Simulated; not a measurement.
input.yaml

```yaml
crystal:
  lattice:
    - [3.4231769363, 0.0, 0.0]
    - [0.0, 3.4231769363, 0.0]
    - [0.0, 0.0, 3.4231769363]
  atoms:
    - { symbol: Tl, position: [0.0, 0.0, 0.0] }
hamiltonian:
  xc: rpbe
  pseudopotentials:
    kind: paw
    paw:
      Tl: "pseudopotentials/Tl.paw"
basis:
  ecutwfc: 420
  fft_grid_basis: typed
kpoints:
  mp_grid: { grid: [11, 11, 11], shift: [0, 0, 0] }
magnetization:
  spin_polarized: false
scf:
  occupations: { method: fermi_dirac, width: 0.1 }
  lower_state_search: "off"
output:
  stress: true
  write_density: true
  write_potential: true
  elf: true
  volumetric_format: npy
```

Output

```
Engine: dft, aarch64-unknown-linux-gnu
Pseudopotentials: kind: paw
Pseudopotential: Tl, paw, valence charge 13, recommended cutoff 420 eV (normal) 
Functional definition: RPBE
  parameter kappa = 0.804
  parameter beta = 0.06672455060314922
  exchange = rpbe_x(kappa = kappa, mu = beta*pi^2/3)
  correlation = pbe_c(beta = beta)
Crystal: 1 atoms, lattice volume = 40.113 Å³
Basis set: ecut = 420 eV, 751 PW (Γ)
Bands: 11, of which v1, the nominal top of the filled ones, is band 7 counted from 1 (6 counted from 0)
Symmetry: 48 space group operations
Space group: Pm-3m (ITA 221), of the structure as read, at distance tolerance 3.4e-5 Å
k-points: 56 of 1331
Non-local potential: Tl, projectors of the file, l = 0: 2, l = 1: 2, l = 2: 2, l = 3: 1
PAW form: soft (Blöchl's): semilocal exchange-correlation on the pseudo side does not see the compensation charge
PAW frozen core: Tl, regenerated for the run's functional, and the local potential with it (the file was generated under x = pbe(κ = 0.804, μ = 0.2195149727645171), c = pbe(β = 0.06672455060314922))
PAW one-centre angular grid: Tl, 590 points (default); XC on 64 Gauss nodes
Initial density: superposition of atomic densities (neutral atoms: chi_scale 0, normalization atom), corrected by the library's trained network
Initial wavefunctions: pseudopotential atomic-orbital guess
Functional: x = rpbe, c = pbe(β = 0.06672455060314922)
SCF iter   1: F=—  HF=-11458.990654 eV  |F-HF|=—  |Δ(HF+E_count)|=         —  Δρ=1.03e-3  dr2=3.74e-4  ethr=1.77e-3  ⟨swp⟩=5.6  Hψ=3853  notcnv=0
SCF iter   2: F=—  HF=-11458.990021 eV  |F-HF|=—  |Δ(HF+E_count)|=   6.33e-4  Δρ=3.26e-4  dr2=3.19e-5  ethr=2.88e-6  ⟨swp⟩=2.0  Hψ=1418  notcnv=0
SCF iter   3: F=—  HF=-11458.990053 eV  |F-HF|=—  |Δ(HF+E_count)|=   3.23e-5  Δρ=1.62e-4  dr2=7.30e-6  ethr=2.46e-7  ⟨swp⟩=1.8  Hψ=667  notcnv=0
iter 4 did not close the SCF: its close was put off for the readings that it lacked (scf_convergence_deferred on its scf_iter line)
SCF iter   4: F=-11458.990067 eV  HF=-11458.990067 eV  |F-HF|=4.35e-8  |Δ(HF+E_count)|=   1.34e-5  Δρ=1.81e-5  dr2=6.23e-8  ethr=5.62e-8  ⟨swp⟩=2.9  Hψ=963  notcnv=0
iter 5 did not close the SCF: its close was put off for the readings that it lacked (scf_convergence_deferred on its scf_iter line)
SCF iter   5: F=-11458.990067 eV  HF=-11458.990067 eV  |F-HF|=7.19e-9  |Δ(HF+E_count)|=   4.78e-8  Δρ=2.99e-6  dr2=3.78e-9  ethr=4.79e-10  ⟨swp⟩=1.9  Hψ=702  notcnv=0
SCF iter   6: F=-11458.990067 eV  HF=-11458.990067 eV  |F-HF|=1.44e-10  |Δ(HF+E_count)|=   8.84e-9  Δρ=2.86e-7  dr2=4.51e-11  ethr=2.91e-11  ⟨swp⟩=4.6  Hψ=2980  notcnv=0
SCF 1 converged in 6 iterations: F = -11458.990067 eV  dr2 = 4.51e-11
SCF converged after 6 iterations
Free energy (F): -11458.990067 eV
Harris-Foulkes:  -11458.990067 eV  (|F-HF|=1.44e-10)
Internal energy: -11458.966587 eV  (E = F + TS)
E sigma→0 (E₀):  -11458.978327 eV
Entropy (-TS):   -0.023480 eV (-23.480 meV/atom)
Fermi energy:    6.662392 eV
--- Per-component energies (eV) ---
  E_band       = -42.399105
  E_kinetic    = 332.332131
  E_local      = -1102.612254  (includes V_loc(G=0)·N_el)
  E_nonlocal   = 316.772941
  E_hartree    = 411.954277
  E_xc         = -230.376071
  E_vxc        = -140.650310  (∫ρ·V_xc dr)
  E_paw        = -10178.617782  (= ΣΔE_a)
  E_vpaw       = -272.150262  (= ΣTr[D̂ρ^β])
  E_aug_tail   = 0.000035  (compensation charges beyond the density's cutoff)
  E_ewald      = -1008.518882
  E_core_change = 0.099018  (= ΣΔE_core)
  E_smearing   = -0.023480  (= −TS)
  E_closure    = 0.000000  (closes the sum)
  Σ components = -11458.990067   (vs F -11458.990067, Δ=0.00e0)
--- Stress (GPa, compression-positive) ---
       -0.994687       0.000000       0.000000
       -0.000000      -0.994687       0.000000
        0.000000       0.000000      -0.994687
  P = ⅓ Tr σ = -0.9947 GPa (-9.947 kbar)
--- Band table (eV; the first three rows and the last of 56) ---
  k-point 0: bands = ["-5.3724", "-5.3724", "-4.7921", "-4.7921", "-4.7921", "-1.9290", "12.3633", "12.3633", "12.3633", "14.4779", "16.3435"]
  k-point 1: bands = ["-5.3696", "-5.3392", "-4.8052", "-4.8052", "-4.7910", "-1.8256", "11.0615", "12.4848", "12.4848", "14.9865", "16.4009"]
  k-point 2: bands = ["-5.3621", "-5.2524", "-4.8401", "-4.8401", "-4.7881", "-1.5144", "9.0728", "12.8334", "12.8334", "15.3840", "16.5741"]
  k-point 55: bands = ["-5.1486", "-5.1470", "-5.1470", "-4.6153", "-4.6153", "4.1123", "8.3065", "8.3065", "8.3930", "12.9483", "13.7409"]
```

Run time: the RPBE equation of state behind this took 0.86 s of wall time on 2 threads (processor not recorded). The program was a development build.
